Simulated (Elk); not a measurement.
# Ir (fcc type) with the speed of light scaled

```
CELL_PARAMETERS angstrom
0.00000 1.90607 1.90607
1.90607 0.00000 1.90607
1.90607 1.90607 0.00000
ATOMIC_POSITIONS crystal
Ir 0.00000 0.00000 0.00000
```

The cell is held at a set volume and isn't relaxed, so it needn't be at zero pressure.

All numbers are LDA results (with spin–orbit coupling) from Elk 11.2.3 (with local patches), with a Γ-centred 17×17×17 k mesh, Fermi–Dirac smearing of 0.082 eV, R·Kmax = 7.5, lmax = 8, sphere radii Ir 2.35 bohr, no spin polarisation. Methods: all-electron APW+lo with Dirac cores.

Elk adds spin–orbit coupling in a second variation, which leaves splittings of heavy p states low (gaps of thallium halides came out 0.2 eV above those of Dirac's equation). Elk's basis wasn't converged run by run.

The speed of light is multiplied by the factor in the first column at a fixed cell: 100 is the non-relativistic limit, and factors under 1 make relativity stronger than in nature. Core levels are depths below the Fermi level (valence top where gapped); d and s states are counted within 12 eV under the Fermi level. The bcc partner has the same volume and radius and a 18×18×18 mesh; energies are extrapolated to zero smearing.

```csv
c/c0,"N(EF), interpolated DOS (states/eV/atom)",Ir 5s (eV),Ir 4p splitting (eV),centre of filled d (eV),filled s in the sphere (e),E(fcc) − E(bcc) (meV/atom),"sphere electrons − Z, Ir"
1,0.88,93.0,84.45,-3.83,0.42,-672.6,-2.035
5,0.96,72.6,2.65,-3.65,0.30,-499.7,-1.924
100,0.96,71.9,0.01,-3.64,?,-490.6,-1.919
```

Problem. Fill in "filled s in the sphere (e)" for the row "100".

Solution. 0.29.

Problem. One more run gave N(EF), interpolated DOS (states/eV/atom) = 0.94, Ir 5s (eV) = 76.3, Ir 4p splitting (eV) = 17.41, centre of filled d (eV) = -3.68, filled s in the sphere (e) = 0.32, E(fcc) − E(bcc) (meV/atom) = -545.3, sphere electrons − Z, Ir = -1.952. By which factor was the speed of light scaled?

Solution. 2. The s level of the table deepens steadily as c falls, which places it among the rows.

Problem. How does the Ir 4p splitting scale with c?

Solution. From c/c0 = 1 to 5 it falls from 84.45 to 2.65 eV, a power of c^-2.15. First-order theory gives c^−2; the excess comes from higher orders in (Z/c)², which pull the p1/2 state in.

Cost: 8 timed runs behind this took 2.3 to 2.8 min of wall time each (median 2.6 min), on one thread of Arm Neoverse V1. Launch command: `OMP_NUM_THREADS=1 elk`. The hosts were shared with other jobs.
